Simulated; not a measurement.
**Al4B3Sb: competing structures**

The calculation used DFT PBE, scalar-relativistic, plane waves, PAW. Settings: cutoff 420 eV, Γ-centred meshes spaced at most about 0.3 Å⁻¹, and about 0.25 Å⁻¹ or finer for metals (2π included), Gaussian smearing. No spin polarisation.

The zero of energy is the elements' standard structures at the same level; no fitted shifts are applied.

These are static total energies at zero pressure. Only the structures computed here compete, so a lower one can exist. These runs have no spin–orbit coupling, which can matter for Sb.

Invented guesses were relaxed alike, and ends that match in structure were merged. ΔE counts from the first row. Coordination counts B or Sb atoms around Al (for each partner element, those within 1.25 times its shortest distance or 1.15 times the sum of covalent radii, where it is the nearest in units of that sum or under 1.3; a plus sign parts groups by distance over the sum of covalent radii; a slash parts the counts of unlike sites). The ends were matched against large subsets of the Crystallography Open Database and the Materials Project, so a missing match doesn't prove that a structure is unreported.

```csv
#,reached from,type and space group,atoms,Å³/atom,coordination,ΔE (meV/atom),gap on mesh (eV),in databases
1,CrFe3Sb4 type (P-3m1),P-3m1 (No. 164),8,14.0,Al 6,0,0.00,no match
2,"Sn4TeSe3 type (Pm), changed on relaxing",Pmm2 (No. 25),8,13.9,Al 5/6/7,37,0.00,no match
3,In4SbTe3 type (P1),P1 (No. 1),8,14.9,Al 4/6/4+3+2,96,0.00,no match
```

The lowest: Space group P-3m1 (No. 164), trigonal, a = 3.511 Å, c = 10.487 Å. Around Al on its first site lie 3 B at 2.36 Å, 3 Al at 2.80 Å and 3 Sb at 2.99 Å; Al on its second site has 3 B at 2.15 Å and 3 B at 2.31 Å; around B on a site of symmetry -3m lie 2 B at 1.83 Å and 6 Al at 2.31 Å; B on a site of symmetry 3m is surrounded by 1 B at 1.83 Å, 3 Al at 2.15 Å, 3 Al at 2.36 Å and 1 Sb at 3.41 Å; Sb is surrounded by 6 Al at 2.99 Å, 2 B at 3.41 Å and 6 Sb at 3.51 Å. Its energy over the elements is +0.18 eV/atom. A positive value: parting into the elements would lower its energy. An observed structure of this formula, if there is one, may be missing.

Space group P-3m1 (No. 164). a = 3.511 Å, b = 3.511 Å, c = 10.487 Å, α = 90.00°, β = 90.00°, γ = 120.00°
```tsv
atom	site	symmetry	x	y	z
Al	2d	3m.	0.3333	0.6667	0.7901
Al	2d	3m.	0.3333	0.6667	0.3936
B	1b	-3m.	0.0000	0.0000	0.5000
B	2c	3m.	0.0000	0.0000	0.3253
Sb	1a	-3m.	0.0000	0.0000	0.0000
```

The second: Space group Pmm2 (No. 25), orthorhombic, a = 3.072 Å, b = 3.260 Å, c = 11.119 Å. Al on its first site is surrounded by 2 B at 2.26 Å, 2 Al at 2.61 Å, 2 Al at 3.07 Å and 4 Sb at 3.08 Å; Al on its second site is surrounded by 7 B at 2.19–2.35 Å and 6 Al at 2.78–2.90 Å; around B on its first site lie 2 B at 1.79 Å and 6 Al at 2.31–2.39 Å; around Sb lie 1 Al at 2.79 Å, 2 Sb at 3.07 Å, 4 Al at 3.08 Å and 2 Sb at 3.26 Å; 4 more sites not described. Counting B or Sb atoms around Al, the first has Al 6 and the second has Al 5/6/7. The first holds B–B units of three or more atoms (shortest 1.83 Å); the second holds B–B chains (shortest 1.79 Å). Cells relaxed within their symmetry can be saddle points.

```
CELL_PARAMETERS angstrom
3.07209 0.00000 0.00000
0.00000 3.26034 0.00000
0.00000 0.00000 11.11924
ATOMIC_POSITIONS crystal
Al 0.50000 0.50000 0.49110
Al 0.50000 0.00000 0.15243
Al 0.00000 0.50000 0.30124
Al 0.00000 0.00000 0.93120
B 0.50000 0.50000 0.00577
B 0.50000 0.00000 0.34980
B 0.00000 0.50000 0.08782
Sb 0.00000 0.00000 0.68063
```

Some structure types and database cells were kept out of the candidates from the start, so a known form may be missing.
